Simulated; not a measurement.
Theory: DFT PBE, scalar-relativistic, plane waves, PAW. All cells share a 420 eV cutoff and Γ-centred k meshes spaced about 0.3 Å⁻¹ or finer (0.25 for metals, 2π included). No spin polarisation.

All energies are static (0 K, no zero-point motion).

Two relaxed structures of InGaSe:

A.

```xyz
6
Lattice="0.0000 3.0354 8.1545 2.9228 0.0000 8.1545 2.9228 3.0354 0.0000" Properties=species:S:1:pos:R:3 pbc="T T T"
In    2.9228    3.0354    2.6035
In    2.9228    3.0354   13.7055
Ga    2.9228    1.4957    8.1545
Ga    2.9228    4.5752    8.1545
Se    2.9228    3.0354   10.9201
Se    2.9228    3.0354    5.3888
```

B.

```xyz
3
Lattice="4.0576 0.0000 0.0000 -2.0288 3.5139 0.0000 0.0000 0.0000 5.3536" Properties=species:S:1:pos:R:3 pbc="T T T"
In    0.0000    2.3426    1.8200
Ga    0.0000    0.0000    5.1784
Se    2.0288    1.1713    3.7089
```

**Question.** Which form is favoured at zero pressure, and by what margin per atom?

**Answer.** B is lower, by 68 meV/atom. A has space group Fmmm (No. 69), 24.1 Å³/atom and no gap on its mesh; B has space group P3m1 (No. 156), 25.4 Å³/atom and no gap. Counting Se atoms around Ga and In (those within 1.25 times the shortest such distance or 1.15 times the sum of covalent radii, 1.27 where that leaves under three; the shortest distance is added where it exceeds 1.18 times the sum of covalent radii), A has In 5, Ga 2 from 3.2 Å and B has In 3, Ga 3. The lower one is the more open, so pressure narrows the difference. In A, In is surrounded by 5 Se at 2.79–3.04 Å and 2 Ga at 3.00 Å; around Ga lie 4 Ga at 2.92–3.08 Å, 2 In at 3.00 Å and 2 Se at 3.17 Å; Se has 5 In at 2.79–3.04 Å and 2 Ga at 3.17 Å. In B, around In lie 3 Se at 3.01 Å and 3 Ga at 3.08 Å; around Ga lie 3 Se at 2.77 Å and 3 In at 3.08 Å; around Se lie 3 Ga at 2.77 Å and 3 In at 3.01 Å. Both come from trial cells of a structure search.

With atoms moved at random, B ended within 5 meV/atom of its own energy, in a cell of lower symmetry. Other cells relaxed within their symmetry can be saddle points.

Wall times, where recorded: PBE cell relaxation (2 runs, 3 to 6 atoms), 94 s to 4.8 min each on one thread; PBE phonon run, 4.3 min on 3 threads. They ran on Intel Xeon Platinum 8375C (Ice Lake). Launch command of the longest: `dft run input.yaml --threads 1 --pin off --max-ram 2560MiB --backend cpu --events-out ev --progress --plain --runs-dir out`. This isn't a like-for-like benchmark. The hosts were shared, and the program was a development build.
